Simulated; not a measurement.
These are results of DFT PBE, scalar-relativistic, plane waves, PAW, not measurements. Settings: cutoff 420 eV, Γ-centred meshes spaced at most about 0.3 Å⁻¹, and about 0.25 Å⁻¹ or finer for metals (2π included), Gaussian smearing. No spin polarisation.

All energies are static (0 K, no zero-point motion). All are two-dimensional sheets, periodic along a and b, with vacuum along c.

Question: Order these relaxed structures of Y by energy, lowest first, with the energy over the lowest of them.
A.

```
CELL_PARAMETERS angstrom
3.21533 0.00000 0.00000
0.00000 3.21533 0.00000
0.00000 0.00000 23.80000
ATOMIC_POSITIONS crystal
Y 0.50000 0.50000 0.29412
```

B.

```
CELL_PARAMETERS angstrom
3.28837 -0.87136 0.00000
-0.88557 3.28457 0.00000
0.00000 0.00000 23.80000
ATOMIC_POSITIONS crystal
Y 0.50000 0.50000 0.29412
```

Answer: B (0 meV/atom), A (176 meV/atom). Forms: B p6/mmm; A p4/mmm. Counting all near atoms (those within 1.25 times the shortest distance at each site): B has Y 6; A has Y 4. Both come from invented guesses. The lowest form computed isn't among them: it has layer group p4/mmm (No. 61), 5.2 Å²/atom and lies 0.37 eV/atom below the best shown.

Cells relaxed within their symmetry can be saddle points. Some structure types and database cells were kept out of the candidates from the start, so a known form may be missing.
